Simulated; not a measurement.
## LaSi2Rh2: single run

Launch command:

```bash
dft run input.yaml --threads 1 --pin off --max-ram 2560MiB --backend cpu --events-out ev --progress --plain --runs-dir out
```

The input file (plane waves):

```yaml
crystal:
  lattice:
    - [0.0, 4.213441, 0.0]
    - [4.213441, 0.0, 0.0]
    - [2.106721, 2.106721, -4.950266]
  atoms:
    - { symbol: La, position: [0.0, 0.0, 0.0] }
    - { symbol: Si, position: [0.375, 0.375, 0.25] }
    - { symbol: Si, position: [0.625, 0.625, 0.75] }
    - { symbol: Rh, position: [0.75, 0.25, 0.5] }
    - { symbol: Rh, position: [0.25, 0.75, 0.5] }
  symmetry: { detect: false }
kpoints:
  mp_grid: { grid: [5, 5, 5], shift: [0, 0, 0] }
magnetization:
  spin_polarized: false
scf:
  occupations: { method: fermi_dirac }
hamiltonian:
  pseudopotentials: { kind: paw }
  xc: r2scan
basis:
  ecutwfc: 500
output:
  forces: true
  stress: true
  eigenvalues: true
```

Origin of the cell: a known structure type with other elements, at an estimated volume, so it need not be a known compound.

The smearing width isn't typed, so it takes its default of 0.1 eV.

Output (shortened):

```
Pseudopotentials: kind: paw
Pseudopotential: La, paw, valence charge 11, recommended cutoff 500 eV (meta_gga), La.paw
Pseudopotential: Si, paw, valence charge 4, recommended cutoff 500 eV (meta_gga), Si.paw
Pseudopotential: Rh, paw, valence charge 17, recommended cutoff 500 eV (meta_gga), Rh.paw
Functional definition: r2SCAN
  exchange = r2scan_x(k0 = k0, k1 = k1, a1 = a1)
  correlation = r2scan_c
Crystal: 5 atoms, lattice volume = 87.882 Å³
Basis set: ecut = 500 eV, 2259 PW (Γ), exchange–correlation on 128×128×180 points (64 copies of the dense FFT grid, shifted against one another)
Bands: 32, of which v1, the nominal top of the filled ones, is band 27 counted from 1 (26 counted from 0)
Symmetry: 1 space group operations
[… 10 lines left out …]
Initial density: superposition of atomic densities (neutral atoms: chi_scale 0, normalization atom), corrected by the library's trained network
Functional: x = r2scan, c = r2scan; τ floored in thin density (d = 2e-4 eV/Å³)
SCF iter   1: F=—  HF=-20378.875862 eV  Δρ=1.02e-2  dr2=1.48e-1  dr2_τ=4.46e-2
SCF iter   2: F=—  HF=-20378.950401 eV  Δρ=5.99e-3  dr2=2.93e-2  dr2_τ=3.74e-3
SCF iter   3: F=—  HF=-20378.947660 eV  Δρ=2.25e-3  dr2=8.54e-3  dr2_τ=2.77e-4
SCF iter   4: F=—  HF=-20378.946518 eV  Δρ=7.26e-4  dr2=4.30e-4  dr2_τ=2.08e-5
SCF iter   5: F=—  HF=-20378.946580 eV  Δρ=2.32e-4  dr2=9.27e-5  dr2_τ=2.33e-6
SCF iter   6: F=—  HF=-20378.946580 eV  Δρ=6.67e-5  dr2=6.70e-6  dr2_τ=2.90e-7
SCF iter   7: F=—  HF=-20378.946580 eV  Δρ=3.30e-5  dr2=1.75e-6  dr2_τ=8.15e-8
SCF iter   8: F=—  HF=-20378.946580 eV  Δρ=2.36e-5  dr2=8.68e-7  dr2_τ=5.62e-8
SCF iter   9: F=-20378.946580 eV  HF=-20378.946580 eV  Δρ=6.02e-6  dr2=8.54e-8  dr2_τ=1.50e-9
SCF 1 converged in 9 iterations: F = -20378.946580 eV  dr2 = 8.54e-8
SCF converged after 9 iterations
Free energy (F): -20378.946580 eV
Harris-Foulkes:  -20378.946580 eV  (|F-HF|=3.51e-8)
Internal energy: -20378.852681 eV  (E = F + TS)
E sigma→0 (E₀):  -20378.899630 eV
Entropy (-TS):   -0.093899 eV (-18.780 meV/atom)
Fermi energy:    15.001707 eV
--- Per-component energies (eV) ---
  E_band       = -388.084881
  E_kinetic    = 1426.955471
  E_local      = -5329.572052  (includes V_loc(G=0)·N_el)
  E_nonlocal   = 851.988868
  E_hartree    = 2060.174253
  E_xc         = -672.910418
  E_vxc        = -895.201813  (∫ρ·V_xc dr)
  E_paw        = -13685.417837  (= ΣΔE_a)
  E_vpaw       = -618.188743  (= ΣTr[D̂ρ^β])
  E_aug_tail   = 0.001248  (compensation charges beyond the density's cutoff)
  E_vtau       = 55.570818  (kinetic-family band-sum trace: ∫τ·v_τ [+ j·A + Jᵃ·Aᵃ] dr)
  E_ewald      = -5029.247942
  E_core_change = -0.824272  (= ΣΔE_core)
  E_smearing   = -0.093899  (= −TS)
  Σ components = -20378.946580   (vs F -20378.946580, Δ=0.00e0)
--- Forces (eV/Å), atoms counted from 1 ---
  atom   1  La    -0.000000     0.000000    -0.000000
  atom   2  Si     0.000000     0.000000    -0.435368
  atom   3  Si    -0.000000    -0.000000     0.435368
  atom   4  Rh     0.000001    -0.000000     0.000000
  atom   5  Rh    -0.000000     0.000000     0.000000
  max |Σ_I F_I| component: 1.35e-7 eV/Å
--- Stress (GPa, compression-positive) ---
       -3.910926      -0.000001       0.000010
       -0.000001      -3.910925       0.000010
        0.000010       0.000010       3.696288
  P = ⅓ Tr σ = -1.3752 GPa (-13.752 kbar)
```

Caveats: no moments, though an odd count or open d shells may carry them; no spin-orbit coupling, though heavy elements are present; the k mesh is coarse if the cell is a metal.

The run took 53 s on 1 thread of Arm Neoverse V1 (shared host), peak memory 0.59 GiB, from the program's own first density.
